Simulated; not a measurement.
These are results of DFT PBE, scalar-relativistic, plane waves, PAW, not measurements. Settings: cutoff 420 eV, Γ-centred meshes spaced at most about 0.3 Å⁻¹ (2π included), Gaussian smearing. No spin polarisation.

Temperature and zero-point effects are left out.

Two forms of ZnIn2O4 were relaxed alike.

A.

```cif
data_structure
_symmetry_space_group_name_H-M 'Imma'
_symmetry_Int_Tables_number 74
_cell_length_a 6.3303
_cell_length_b 6.4597
_cell_length_c 8.9941
_cell_angle_alpha 90.000
_cell_angle_beta 90.000
_cell_angle_gamma 90.000
_cell_volume 367.79
loop_
_atom_site_label
_atom_site_type_symbol
_atom_site_symmetry_multiplicity
_atom_site_Wyckoff_symbol
_atom_site_fract_x
_atom_site_fract_y
_atom_site_fract_z
_atom_site_occupancy
Zn1 Zn 4 c 0.25000 0.25000 0.25000 1
In1 In 4 e 0.00000 0.25000 0.63121 1
In2 In 4 a 0.50000 0.00000 0.50000 1
O1 O 8 i 0.73473 0.25000 0.49078 1
O2 O 8 h 0.50000 0.02285 0.25816 1
```

B.

```cif
data_structure
_symmetry_space_group_name_H-M 'Fd-3m:1'
_symmetry_Int_Tables_number 227
_cell_length_a 9.0433
_cell_length_b 9.0433
_cell_length_c 9.0433
_cell_angle_alpha 90.000
_cell_angle_beta 90.000
_cell_angle_gamma 90.000
_cell_volume 739.56
loop_
_atom_site_label
_atom_site_type_symbol
_atom_site_symmetry_multiplicity
_atom_site_Wyckoff_symbol
_atom_site_fract_x
_atom_site_fract_y
_atom_site_fract_z
_atom_site_occupancy
Zn1 Zn 8 a 0.50000 0.00000 0.50000 1
In1 In 16 d 0.12500 0.62500 0.12500 1
O1 O 32 e 0.86890 0.13110 0.13110 1
```

Task: Which arrangement of the elements on these sites is preferred, and by what margin?

Result: B is lower, by 34 meV/atom. The two share one framework of sites and differ in which element sits where. A has space group Imma (No. 74), 13.1 Å³/atom and a gap of 0.32 eV on its mesh; B has the spinel type, space group Fd-3m (No. 227), 13.2 Å³/atom and a gap of 1.19 eV. Counting O atoms around In and Zn (those within 1.25 times the shortest such distance or 1.15 times the sum of covalent radii, 1.27 where that leaves under three; a slash parts the counts of unlike sites), A has Zn 6, In 4/6 and B has Zn 4, In 6. In A, Zn has 6 O at 2.16–2.17 Å; In on a site of symmetry mm2 is surrounded by 4 O at 2.10 Å; O on its first site has 3 In at 2.10–2.20 Å and 1 Zn at 2.17 Å; 2 more sites not described. In B, around Zn lie 4 O at 2.05 Å; In has 6 O at 2.21 Å; O has 1 Zn at 2.05 Å and 3 In at 2.21 Å. Origin: A, invented; B, reached from a Materials Project cell, among other starts.

Kohn–Sham gaps at this level usually fall short of measured ones. Cells relaxed within their symmetry can be saddle points.
